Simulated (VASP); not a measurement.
**VASP 6.6.1, PBE single-point calculation, GaP (strained wurtzite)**

INCAR

```
LCHARG = .FALSE.
EDIFF = 1E-7
GGA = PE
SIGMA = 0.02
ENCUT = 520
ISMEAR = -1
IBRION = -1
NELM = 120
ISIF = 2
PREC = Accurate
LASPH = .TRUE.
LREAL = .FALSE.
NSW = 0
LWAVE = .FALSE.
NBANDS = 26
```

KPOINTS

```
KPOINTS created by Atomic Simulation Environment
0
Gamma
12 12 4
0 0 0
```

KPOINTS_OPT

```
special points
7
Reciprocal
0.0000000000 0.0000000000 0.0000000000 1
0.5000000000 0.0000000000 0.0000000000 1
0.3333333333 0.3333333333 0.0000000000 1
0.0000000000 0.0000000000 0.5000000000 1
0.5000000000 0.0000000000 0.5000000000 1
0.3333333333 0.3333333333 0.5000000000 1
0.0000000000 -0.5000000000 0.3750000000 1
```

POSCAR

```
Ga P
 1.0000000000000000
     3.8421141783299215    0.0000000000288675    0.0000000000000000
    -1.9210570891899608    3.3273684826596535    0.0000000000000000
     0.0000000000000000    0.0000000000000000    6.5904665768999999
 Ga  P
   2   2
Cartesian
 -0.0000000000166667  2.2182456551160579  0.0158189302934185
  1.9210570891566274  1.1091228275724625  3.3110522187434182
 -0.0000000000166667  2.2182456551160579  2.4556060360440815
  1.9210570891566274  1.1091228275724625  5.7508393244940814
```

VASP ran with the recommended PBE PAW datasets (36 valence electrons in the cell).

Command

```
mpirun -np 1 vasp_std
```

From OUTCAR

```
k-points           NKPTS =     57   k-points in BZ     NKDIM =     57   number of bands    NBANDS=     26

   NELECT =      36.0000    total number of electrons

   dimension x,y,z NGX =    30 NGY =   30 NGZ =   50
   dimension x,y,z NGXF=    60 NGYF=   60 NGZF=  100

  energy-cutoff  :      520.00
  volume of cell :       84.25
      direct lattice vectors                 reciprocal lattice vectors
     3.842114178  0.000000000  0.000000000     0.260273369  0.150268899  0.000000000
    -1.921057089  3.327368483  0.000000000    -0.000000000  0.300537799  0.000000000
     0.000000000  0.000000000  6.590466577     0.000000000  0.000000000  0.151734325

 k-points in reciprocal lattice and weights: KPOINTS created by Atomic Simulation Env
   0.00000000  0.00000000  0.00000000       0.002
   0.08333333  0.00000000  0.00000000       0.010
   0.16666667  0.00000000  0.00000000       0.010
   0.25000000  0.00000000  0.00000000       0.010
   0.33333333  0.00000000  0.00000000       0.010
   0.41666667  0.00000000  0.00000000       0.010
   0.50000000  0.00000000  0.00000000       0.005
   0.08333333  0.08333333  0.00000000       0.010
   ...

 E-fermi :   4.8006

 k-point     1 :       0.0000    0.0000    0.0000
  band No.  band energies     occupation
      1     -10.2987      2.00000
      2     -10.2394      2.00000
      3     -10.2391      2.00000
      4     -10.2391      2.00000
      5     -10.2275      2.00000
      6     -10.2275      2.00000
      7     -10.1604      2.00000
      8     -10.1604      2.00000
      9     -10.1460      2.00000
     10     -10.1460      2.00000
     11      -7.9534      2.00000
     12      -6.2089      2.00000
     13      -2.2096      2.00000
     14       3.3736      2.00000
     15       3.3736      2.00000
     16       3.9975      2.00000
     17       4.4248      2.00000
     18       4.4248      2.00000
     19       5.6882      0.00000
     20       6.0389      0.00000
     21       8.1858      0.00000
     22       8.2054      0.00000
     23       8.2054      0.00000
     24       9.8788      0.00000
     25       9.8788      0.00000
     26      12.4543      0.00000

 k-point     2 :       0.0833    0.0000    0.0000
  band No.  band energies     occupation
      1     -10.3018      2.00000
      2     -10.2451      2.00000
      3     -10.2372      2.00000
      4     -10.2370      2.00000
      5     -10.2249      2.00000
      6     -10.2244      2.00000
      7     -10.1614      2.00000
      8     -10.1601      2.00000
      9     -10.1475      2.00000
     10     -10.1454      2.00000
     11      -7.8738      2.00000
     12      -6.1414      2.00000
     13      -2.1636      2.00000
     14       2.7470      2.00000
     15       3.2247      2.00000
     16       3.6658      2.00000
     17       3.9539      2.00000
     18       4.3248      2.00000
     19       6.1203      0.00000
     20       6.5639      0.00000
     21       8.0744      0.00000
     22       8.3783      0.00000
     23       8.4719      0.00000
     24       9.8404      0.00000
     25      10.1558      0.00000
     26      11.8035      0.00000

 k-point     3 :       0.1667    0.0000    0.0000
  band No.  band energies     occupation
      1     -10.3100      2.00000
      2     -10.2605      2.00000
      3     -10.2321      2.00000
      4     -10.2318      2.00000
      5     -10.2180      2.00000
      6     -10.2160      2.00000
      7     -10.1642      2.00000
      8     -10.1589      2.00000
      9     -10.1515      2.00000
     10     -10.1436      2.00000
     11      -7.6395      2.00000
     12      -5.9463      2.00000
     13      -2.0483      2.00000
     14       1.6373      2.00000
     15       2.4585      2.00000
     16       2.8783      2.00000
     17       3.7269      2.00000
     18       4.0639      2.00000
     19       6.5219      0.00000
     20       6.9232      0.00000
     21       8.4250      0.00000
     22       8.7295      0.00000
     23       8.7672      0.00000
     24      10.2616      0.00000
     25      10.8935      0.00000
     26      10.9396      0.00000

 k-point     4 :       0.2500    0.0000    0.0000
  band No.  band energies     occupation
      1     -10.3209      2.00000
      2     -10.2806      2.00000
      3     -10.2257      2.00000
      4     -10.2256      2.00000
      5     -10.2091      2.00000
      6     -10.2051      2.00000
      7     -10.1677      2.00000
      8     -10.1565      2.00000
      9     -10.1557      2.00000
     10     -10.1410      2.00000
     11      -7.2660      2.00000
     12      -5.6522      2.00000
     13      -1.9562      2.00000
     14       0.6586      2.00000
     15       1.2258      2.00000
     16       2.4939      2.00000
     17       3.3306      2.00000
     18       3.7442      2.00000
     19       6.4994      0.00000
     20       6.9683      0.00000
     21       8.5343      0.00000
     22       8.9290      0.00000
     23       9.0655      0.00000
     24      10.8045      0.00000
     25      11.5636      0.00000
     26      11.7343      0.00000

 k-point     5 :       0.3333    0.0000    0.0000
  band No.  band energies     occupation
      1     -10.3312      2.00000
      2     -10.2997      2.00000
      3     -10.2212      2.00000
      4     -10.2197      2.00000
      5     -10.2009      2.00000
      6     -10.1950      2.00000
      7     -10.1712      2.00000
      8     -10.1607      2.00000
      9     -10.1507      2.00000
     10     -10.1377      2.00000
     11      -6.7861      2.00000
     12      -5.3342      2.00000
     13      -2.0632      2.00000
     14      -0.0034      2.00000
     15       0.2630      2.00000
     16       2.1717      2.00000
     17       2.7974      2.00000
     18       3.4616      2.00000
     19       6.3008      0.00000
     20       7.0437      0.00000
     21       8.2883      0.00000
     22       8.9571      0.00000
     23       9.1285      0.00000
     24      11.0970      0.00000
     25      11.8358      0.00000
     26      13.0385      0.00000

 k-point     6 :       0.4167    0.0000    0.0000
  band No.  band energies     occupation
      1     -10.3383      2.00000
      2     -10.3135      2.00000
      3     -10.2188      2.00000
      4     -10.2160      2.00000
      5     -10.1954      2.00000
      6     -10.1881      2.00000
      7     -10.1738      2.00000
      8     -10.1629      2.00000
      9     -10.1459      2.00000
     10     -10.1348      2.00000
     11      -6.2815      2.00000
     12      -5.1494      2.00000
     13      -2.2836      2.00000
     14      -0.8670      2.00000
     15       0.2455      2.00000
     16       1.9629      2.00000
     17       2.2667      2.00000
     18       3.2737      2.00000
     19       6.1669      0.00000
     20       7.0186      0.00000
     21       8.0506      0.00000
     22       9.0859      0.00000
     23       9.3102      0.00000
     24      10.5972      0.00000
     25      12.0231      0.00000
     26      13.7495      0.00000

 k-point     7 :       0.5000    0.0000    0.0000
  band No.  band energies     occupation
      1     -10.3407      2.00000
      2     -10.3186      2.00000
      3     -10.2182      2.00000
      4     -10.2148      2.00000
      5     -10.1936      2.00000
      6     -10.1855      2.00000
      7     -10.1750      2.00000
      8     -10.1633      2.00000
      9     -10.1439      2.00000
     10     -10.1337      2.00000
     11      -6.0074      2.00000
     12      -5.1552      2.00000
     13      -2.3248      2.00000
     14      -1.2785      2.00000
     15       0.3607      2.00000
     16       1.8910      2.00000
     17       2.0111      2.00000
     18       3.2083      2.00000
     19       6.1195      0.00000
     20       6.9942      0.00000
     21       7.9644      0.00000
     22       9.0597      0.00000
     23       9.7602      0.00000
     24      10.0931      0.00000
     25      12.0145      0.00000
     26      13.7547      0.00000

 k-point     8 :       0.0833    0.0833    0.0000
  band No.  band energies     occupation
      1     -10.3073      2.00000
      2     -10.2556      2.00000
      3     -10.2337      2.00000
      4     -10.2335      2.00000
      5     -10.2199      2.00000
      6     -10.2189      2.00000
      7     -10.1629      2.00000
      8     -10.1598      2.00000
      9     -10.1498      2.00000
     10     -10.1445      2.00000
     11      -7.7168      2.00000
     12      -6.0099      2.00000
     13      -2.0823      2.00000
     14       1.9855      2.00000
     15       2.7057      2.00000
     16       3.0177      2.00000
     17       3.8124      2.00000
     18       4.0784      2.00000
     19       6.4906      0.00000
     20       7.1119      0.00000
     21       7.9122      0.00000
     22       8.7632      0.00000
     23       8.8817      0.00000
     24       9.7768      0.00000
     25      10.7572      0.00000
     26      11.2926      0.00000

 ...

  Total        0.6409214      0.6409214     -2.3864509      0.0000000      0.0000000      0.0000000
  in kB       12.1878763     12.1878763    -45.3811782      0.0000000      0.0000000      0.0000000
  external PRESSURE =      -7.0018085 kB  Pullay stress =       0.0000000 kB

 POSITION                                       TOTAL-FORCE (eV/Angst)
 -----------------------------------------------------------------------------------
     -0.00000      2.21825      0.01582        -0.000000      0.000000      0.025515
      1.92106      1.10912      3.31105         0.000000     -0.000000      0.025515
     -0.00000      2.21825      2.45561         0.000000      0.000000     -0.025515
      1.92106      1.10912      5.75084         0.000000      0.000000     -0.025515
 -----------------------------------------------------------------------------------
    total drift:                               -0.000000     -0.000001     -0.000106

  FREE ENERGIE OF THE ION-ELECTRON SYSTEM (eV)
  ---------------------------------------------------
  free  energy   TOTEN  =       -18.1768713287 eV

  energy  without entropy=      -18.1768713287  energy(sigma->0) =      -18.17687133
```

| Item | Value |
| --- | --- |
| gap between bands v and c | 1.26 eV |
| least direct gap | 1.26 eV |
| pressure | -0.7 GPa |
| largest force | 0.03 eV/Å |

Band v is the last that the valence electrons fill when counted band by band, and c is the next.

The run took about 1.8 min on one core of a shared host (Intel Xeon Platinum 8488C) and held 0.3 GiB at most.
